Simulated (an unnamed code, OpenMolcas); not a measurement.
Errors in the atomisation enthalpy at 298 K

6 molecules with nitrogen; the atomisation enthalpy at 298 K in kJ/mol, computed less measured. Shapes, held fixed at every level: PBE0-D4/def2-TZVP. Flexible molecules stand in one conformer, not always the lowest. Thermal terms are harmonic and unscaled (PBE0-D4/def2-TZVP); the spin-orbit lowering of the free atoms is taken from their spectra. Programs: unnamed code, OpenMolcas 26.06. Measured values: CRC Handbook of Chemistry and Physics.

Levels: A = HF/STO-3G; B = SPW92/def2-TZVPP; C = B3LYP/6-31G* (spherical functions); D = wB97M-V/def2-TZVPP.

```csv
molecule,from tabulated heats,A,B,C,D
CHNS (isothiocyanic acid),1557,-770,+341,-24,+14
C2H3N (isocyanomethane),2397,-610,+359,-24,+1
CH4N2O (urea),3029,-1294,+579,-52,+14
C3H5N (propanenitrile),3661,-657,+531,-20,+3
C3H5N (isocyanoethane),3571,-660,+528,-22,+8
C2H7N (ethanamine),3480,-442,+494,-16,+12
```

(1) Sum up the errors.

Results:

(1) 
| level | kind | mean error | mean absolute error | worst case |
| --- | --- | --- | --- | --- |
| HF/STO-3G | Hartree–Fock | -738.8 | 738.8 | CH4N2O |
| SPW92/def2-TZVPP | LDA | +472.0 | 472.0 | CH4N2O |
| B3LYP/6-31G* (spherical functions) | global hybrid | -26.3 | 26.3 | CH4N2O |
| wB97M-V/def2-TZVPP | range-separated hybrid | +8.7 | 8.7 | CHNS |

On this set wB97M-V/def2-TZVPP has the smallest mean absolute error and HF/STO-3G the largest. HF/STO-3G is too low in 6 of 6; SPW92/def2-TZVPP is too high in 6 of 6; B3LYP/6-31G* (spherical functions) is too low in 6 of 6; wB97M-V/def2-TZVPP is too high in 6 of 6. Heats of the atoms come from ATcT where it has them. The levels differ in basis as well as in method. The tabulated values of C2H3N, CH4N2O are in doubt (older tables, estimates, or at odds with other calculations) and kept here. Over the 4 molecules whose values aren't doubted the mean absolute errors are A 632.2; B 473.5; C 20.5; D 9.2. Hartree–Fock lacks correlation and underbinds. The set is small.

Time and hardware: 85 timed runs behind this, on 1 to 4 threads of various AMD EPYC, Arm Neoverse and Intel Xeon processors (where recorded). Of these: wB97M-V/def2-TZVPP single point in the unnamed code (6 runs, 4 to 10 atoms), 1.8 to 7 s each on 2 to 4 threads; PBE0-D4/def2-TZVP vibrational analysis in the unnamed code (6 runs, 4 to 10 atoms), 14 to 55 s each on 2 to 4 threads. Each time covers all that its run computed. Some hosts were shared with other jobs. The unnamed code was a development build.
